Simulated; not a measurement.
# What DFT gives for CaCuSb

```
Cu Ca Sb
1.0
     2.27789    3.94542    0.00000
    -2.27789    3.94542    0.00000
     0.00000    0.00000    7.70407
Cu Ca Sb
2 2 2
Direct
  0.33330 0.33340 0.25000
  0.66660 0.66670 0.75000
  0.00000 0.00000 0.00000
  0.00000 0.00000 0.50000
  0.33330 0.33340 0.75000
  0.66660 0.66670 0.25000
```

Method: LDA, no spin polarisation; PAW, plane waves to 420 eV, 9×9×5 Γ-centred mesh, fermi-dirac occupations (width 0.1 eV), atoms fixed.

(1) Is it stable against the elements?

(2) What do density and ELF say about some of the short contacts?

(3) How is the charge shared?

(4) Is there a gap?

(5) Are the atoms at rest?

Origin: a known structure type with other elements, at an estimated volume, so it need not be a known compound.

Answers

(1) -0.66 eV an atom against the elements' usual phases (free molecules for gases, crystals otherwise, with no correction for O₂ or N₂), so it is bound against them; other compounds may still compete. Relaxing would lower it.

(2) Cu–Sb at 2.63 Å: least valence density 0.35 e/Å³ and ELF 0.41 there. Ca–Cu at 3.26 Å: least valence density 0.08 e/Å³ and ELF 0.07 there. Ca–Sb at 3.26 Å: least valence density 0.12 e/Å³ and ELF 0.10 there. These are pseudo-fields; inside the PAW spheres they differ from the all-electron ones.

(3) Bader charges in e: Ca +1.31, Cu -0.31, Sb -0.99. In the mean Ca gives up most and Sb takes most.

(4) It is a metal, with about 0.21 states/eV a cell as the mean within 0.25 eV of the Fermi level.

(5) The forces vanish by the symmetry of the sites.

Cost: the run behind this (6 atoms in its input) took 64 s of wall time on one thread (processor not recorded). The program was a development build.
